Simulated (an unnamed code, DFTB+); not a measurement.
# Redistribution: C4H8 + C3H8O → C4H8O + C3H8

Species: C4H8 (1-butene) `C=CCC`, singlet; C3H8O (1-propanol) `CCCO`, singlet; C4H8O (3-buten-1-ol) `C=CCCO`, singlet; C3H8 (propane) `CCC`, singlet. The partners trade H for OH; both sit on C, so the bond types are kept.

Shapes, held fixed at every level: PBE0-D4/def2-TZVP. Flexible molecules stand in one conformer, not always the lowest. Programs: unnamed code, DFTB+ 25.1. Electronic energies: no zero-point or thermal term.

| level | kind | ΔE (kJ/mol) | less CCSD(T)/CBS estimate | core time (sum over the molecules) |
| --- | --- | --- | --- | --- |
| DFTB1 | semi-empirical | -0.5 | 0.0 | – |
| r2SCAN-D4/def2-TZVPP | meta-GGA | -1.5 | -1.0 | 42 s |
| B3LYP-D4/def2-TZVPP | global hybrid | 0.0 | +0.5 | 40 s |
| wB97M-V/def2-TZVPP | range-separated hybrid | -1.3 | -0.8 | 1.7 min |
| wB97X-V/def2-TZVPP | range-separated hybrid | -0.9 | -0.4 | 70 s |
| MP2/def2-TZVPP | perturbation theory | -1.0 | -0.5 | – |
| CCSD(T)/def2-TZVPP | coupled cluster or CI | -0.8 | -0.3 | 22 min |
| CCSD/def2-TZVPP | coupled cluster or CI | +0.2 | +0.7 | – |
| CCSD(T)/CBS estimate | coupled cluster or CI | -0.5 | 0.0 | 26 min |

The highest level, CCSD(T)/CBS estimate, gives ΔE = -0.5 kJ/mol; the levels span -1.5 to +0.2. That is about zero within the method's error. They disagree on the sign: 1 of 9 are positive. The column of differences is taken from that level and isn't an error. No measured value is set beside it here. The CBS estimate extrapolates MP2 from def2-TZVPP and def2-QZVPP and adds CCSD(T) − MP2 in the triple-zeta set, cores frozen. Core time is wall time times threads, on shared x86 and Arm servers, and rough.

Cost: wall time on various AMD EPYC, Arm Neoverse and Intel Xeon processors (where recorded). For example: PBE0-D4/def2-TZVP vibrational analysis in the unnamed code (3 runs, 11 to 12 atoms), 1.7 to 2.4 min each on 2 threads. The times give a sense of scale. Some hosts were shared, so the times are rough. The unnamed code was a development build.
